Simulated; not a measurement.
## PtICl (Pmmn) at 2 levels of theory

One geometry, relaxed with PBE; plane waves with PAW potentials, scalar-relativistic. No spin polarisation. Gaps are the least over mesh and band path; pressure is positive in compression.

```cif
data_structure
_symmetry_space_group_name_H-M 'Pmmn:1'
_symmetry_Int_Tables_number 59
_cell_length_a 3.6750
_cell_length_b 9.2764
_cell_length_c 7.5988
_cell_angle_alpha 90.000
_cell_angle_beta 90.000
_cell_angle_gamma 90.000
_cell_volume 259.05
loop_
_atom_site_label
_atom_site_type_symbol
_atom_site_symmetry_multiplicity
_atom_site_Wyckoff_symbol
_atom_site_fract_x
_atom_site_fract_y
_atom_site_fract_z
_atom_site_occupancy
Pt1 Pt 2 a 0.00000 0.00000 0.38015 1
I1 I 2 b 0.50000 0.00000 0.61447 1
Cl1 Cl 2 b 0.50000 0.00000 0.17716 1
```

```json
{"level": "PBE", "cutoff (eV)": "420", "k mesh": "8×4×4", "gap (eV)": "0.83", "pressure (GPa)": "0.0"}
```

What comes out on the same cell with r2SCAN?

```
 level  cutoff (eV)  k mesh  gap (eV)  pressure (GPa)
r2SCAN          500   8×4×4      1.12            -0.8
```

Spin-orbit coupling matters for the bands of heavy elements and is left out. The cell holds layers, chains or molecules and no dispersion correction was added, so their binding is poorly described.

The cell was found from a structure generator's guess, not taken from experiment.

Wall-clock times with 6 atoms in the input, where recorded: PBE cell relaxation (2 runs), 63 to 66 s each; PBE single point, 3.9 min; r2SCAN single point, 6.1 min. They ran on one thread of Intel Xeon at 2.7 GHz. The times give a sense of scale, and aren't a controlled comparison. The hosts were shared with other jobs. The program was a development build.
